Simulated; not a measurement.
Computed with DFT PBE, scalar-relativistic, plane waves, PAW, and for the lanthanide a 4f-in-core norm-conserving potential. All cells share a 690 eV cutoff and Γ-centred k meshes spaced at most about 0.3 Å⁻¹ (about 0.25 or finer for metals, 2π included). No spin polarisation.

All energies are static (0 K, no zero-point motion).

Compare these two cells of TbBe2H2, each relaxed at this level.

1.

Space group Cmmm (No. 65). a = 4.407 Å, b = 6.777 Å, c = 3.970 Å, α = 90.00°, β = 90.00°, γ = 90.00°
| atom | site | symmetry | x | y | z |
| --- | --- | --- | --- | --- | --- |
| Tb | 2c | mmm | 0.5000 | 0.0000 | 0.5000 |
| Be | 4e | ..2/m | 0.2500 | 0.7500 | 0.0000 |
| H | 4g | 2mm | 0.2548 | 0.0000 | 0.0000 |

2.

Space group I4/mmm (No. 139). a = 3.067 Å, b = 3.067 Å, c = 11.012 Å, α = 90.00°, β = 90.00°, γ = 90.00°
```csv
atom,site,symmetry,x,y,z
Tb,2a,4/mmm,0.0000,0.0000,0.0000
Be,4d,-4m2,0.5000,0.0000,0.2500
H,4e,4mm,0.0000,0.0000,0.4095
```

Question: Which is lower in energy, and by how much?

Answer: Cell 1 is lower, by 136 meV/atom. Cell 1 has space group Cmmm (No. 65), 11.9 Å³/atom and no gap on its mesh; cell 2 has space group I4/mmm (No. 139), 10.4 Å³/atom and no gap. Counting H atoms around Be and Tb (those within 1.25 times the shortest such distance or 1.15 times the sum of covalent radii, 1.27 where that leaves under three; the shortest distance is added where it exceeds 1.18 times the sum of covalent radii), cell 1 has Tb 4, Be 2 and cell 2 has Tb 8, Be 4 from 2.3 Å. The lower one is the more open, so pressure narrows the difference. Even the lower one lies +0.16 eV/atom against the reference forms of the elements (uncorrected), so neither is stable at this level. In cell 1, Tb is surrounded by 4 H at 2.26 Å and 8 Be at 2.83 Å; around Be lie 2 H at 1.69 Å, 2 Be at 2.20 Å, 4 H at 2.76–2.80 Å and 4 Tb at 2.83 Å; H has 2 Be at 1.69 Å, 2 H at 2.16–2.25 Å and 2 Tb at 2.26 Å. In cell 2, around Tb lie 8 H at 2.39 Å, 4 Tb at 3.07 Å and 8 Be at 3.15 Å; around Be lie 4 Be at 2.17 Å, 4 H at 2.33 Å, 4 Be at 3.07 Å and 4 Tb at 3.15 Å; around H lie 1 H at 1.99 Å, 4 Be at 2.33 Å and 4 Tb at 2.39 Å. Both come from invented guesses. The lowest form computed isn't among them: it has space group P-3m1 (No. 164), 10.4 Å³/atom and lies 0.38 eV/atom below the best shown.

With hydrogen, zero-point motion can shift such differences by 10 meV/atom or more. Cells relaxed within their symmetry can be saddle points. Some structure types and database cells were kept out of the candidates from the start, so a known form may be missing.

The lanthanide is trivalent by construction, without f bands, f moments or other valences.
